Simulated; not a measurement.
**Relaxing VS in the zincblende type**

First guess:

```yaml
crystal:
  lattice:
    - [0.00000, 2.57593, 2.57593]
    - [2.57593, 0.00000, 2.57593]
    - [2.57593, 2.57593, 0.00000]
  atoms:
    - { symbol: V, position: [0.00000, 0.00000, 0.00000] }
    - { symbol: S, position: [0.25000, 0.25000, 0.25000] }
```

Computed with DFT, PBE, PAW with the program's default frozen-core files, scalar-relativistic.

Cell and atoms relax within the symmetry of the start on a 14×14×14 k mesh with 0.05 eV Fermi–Dirac smearing, from parallel moments.

The start is built from a prototype, known or not as a phase of this compound; the cutoff is 420 eV.

The magnetic state is the one reached from parallel moments; other orders may lie lower.

What is the pressure of the first guess?

12.78 GPa.

What does it relax to?

a = 5.362 Å, b = 5.362 Å, c = 5.362 Å, α = 90.00°, β = 90.00°, γ = 90.00° (conventional cell), 19.27 Å³ per atom:
Space group F-43m (No. 216). a = 5.362 Å, b = 5.362 Å, c = 5.362 Å, α = 90.00°, β = 90.00°, γ = 90.00°
```
atom  site  symmetry       x       y       z
   V    4a      -43m  0.0000  0.0000  0.0000
   S    4d      -43m  0.2500  0.2500  0.7500
```

How much energy does the relaxation release?

79 meV/atom.

What moment does the relaxed primitive cell (2 atoms) carry?

2.25 μB.

Run time: the run behind this (2 atoms in its input) took 1.8 min on one thread (processor not recorded). The program was a development build.
